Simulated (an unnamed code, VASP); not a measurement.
# Pt: VASP beside the unnamed code

```
Pt
1.0
     3.06915    0.00000    0.00000
    -1.53458    2.65796    0.00000
     0.00000    0.00000    8.35908
Pt
4
Direct
  0.00000 0.00000 0.25000
  0.00000 0.00000 0.75000
  0.33333 0.66667 0.75000
  0.66667 0.33333 0.25000
```

Alike in both runs: task relaxation of cell and atoms; functional PBE; k mesh 6 × 6 × 2; occupations gaussian, width 0.1 eV; no spin polarisation.

```csv
,VASP,unnamed code
version,VASP 6.6.1,unnamed code
potentials or method,"VASP PAW PBE potentials, release 64 (Pt)","scalar-relativistic, plane waves, PAW"
plane-wave cutoff (eV),600,420
valence electrons in the cell,40,72
```

The unnamed code gave:

- gap on the k mesh at the Fermi level, each at its own relaxed structure (eV): none
- relaxed volume (Å³/atom): 20.64
- relaxed cell length with the largest relative difference (Å): 4.361
- energy change over the relaxation (meV/atom): -18220

Task: Estimate VASP's values.

Result: gap on the k mesh at the Fermi level, each at its own relaxed structure (eV): none; relaxed volume (Å³/atom): 20.53; relaxed cell length with the largest relative difference (Å): 4.350; energy change over the relaxation (meV/atom): -15261.

A gap of «none» marks a metal or a gap that the smearing closes. The two sets of potentials don't hold the same shells in valence.

Caveats: the k mesh is coarse (spacing up to 0.39 Å⁻¹), so the values aren't converged; the volume moved by over 15 % (VASP). The runs have no spin-orbit coupling, so splittings on Pt are missing.
